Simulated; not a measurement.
CdTe (wurtzite) under strain

CdTe built on the wurtzite prototype, relaxed with r2SCAN. Space group P6_3mc (No. 186), hexagonal; a = 4.634 Å, c = 7.596 Å in the conventional setting, 35.32 Å³ an atom. Around Cd lie 4 Te at 2.84 Å; around Te lie 4 Cd at 2.84 Å.

The axes x, y and z are those of this cell:
```yaml
crystal:
  lattice:
    - [4.63411, 0.00000, 0.00000]
    - [-2.31705, 4.01326, 0.00000]
    - [0.00000, 0.00000, 7.59631]
  atoms:
    - { symbol: Cd, position: [0.33333, 0.66667, 0.00027] }
    - { symbol: Cd, position: [0.66667, 0.33333, 0.50027] }
    - { symbol: Te, position: [0.33333, 0.66667, 0.37473] }
    - { symbol: Te, position: [0.66667, 0.33333, 0.87473] }
```

Unstrained: The PBE gap is direct at Γ: 0.696 eV. With r2SCAN the gap is 1.208 eV and direct, at Γ. With HSE06 the gap is 1.548 eV and direct, at Γ. Meshes: PBE 6×6×4, r2SCAN 6×6×4, HSE06 6×6×2. Strains are changes of length per length, and xy shears are angles. After each strain the atoms were relaxed again with r2SCAN within the symmetry that the strain leaves, so tilts or polar shifts that break it weren't tested; points keep the names that they have in the unstrained zone. Simulation only: spin-unpolarised, and no claim that this is the phase found in nature.

Changes of the least gap in eV (an overlap counts as a negative gap):
```
                                                      strain  volume change (%)  space group     PBE  r2SCAN   HSE06  energy rise, r2SCAN (meV/atom)
epitaxial -4.0 % in the xy plane, free normal strain +3.16 %               -4.9       P6_3mc  -0.100  -0.120  -0.112                            26.1
                 xy shear, engineering strain (angle) -2.0 %                0.0         P2_1  -0.038  -0.039       –                             0.6
                                     uniaxial +0.5 % along x               +0.5       Cmc2_1  -0.019  -0.021  -0.022                             0.2
                                     uniaxial +4.0 % along z               +4.0       P6_3mc  -0.198  -0.226  -0.233                            12.0
```

Epitaxial -4.0 % in the xy plane, free normal strain +3.16 %. HSE06: the gap goes from 1.548 to 1.436 eV (-0.112 eV). Stress change with r2SCAN, compression positive: xx +3.10, yy +3.10, zz +0.01 GPa.

Xy shear, engineering strain (angle) -2.0 %. r2SCAN: the gap goes from 1.208 to 1.169 eV (-0.039 eV); with r2SCAN the top three valence levels at Γ, grouped 2+1 from the top over 65 meV, become 1+1+1 over 103 meV. Stress change with r2SCAN, compression positive: xx -0.01, yy +0.01, zz -0.01, xy +0.26 GPa.

Uniaxial +0.5 % along x, other directions held. HSE06: the gap goes from 1.548 to 1.526 eV (-0.022 eV); with r2SCAN the top three valence levels at Γ, grouped 2+1 from the top over 65 meV, become 1+1+1 over 62 meV. Stress change with r2SCAN, compression positive: xx -0.29, yy -0.16, zz -0.13 GPa.

Uniaxial +4.0 % along z, other directions held. HSE06: the gap goes from 1.548 to 1.315 eV (-0.233 eV). Stress change with r2SCAN, compression positive: xx -0.89, yy -0.89, zz -2.58 GPa.

No spin-orbit coupling is included; it can move band edges with weight on the heavy atoms by tenths of an eV.

The meshes of the hybrids are coarse, so their gaps aren't converged to the digits shown.

The splittings at Γ are without spin-orbit coupling, which regroups them where it is of like size or larger.

Wall-clock times with 4 atoms in the input: PBE single point (5 runs), 8.2 to 22 s each; r2SCAN single point (5 runs), 16 to 43 s each; HSE06 single point (4 runs), 3.9 to 11 min each. They ran on 2 threads (processor not recorded). The times give a sense of scale, and aren't a controlled comparison. The program was a development build.
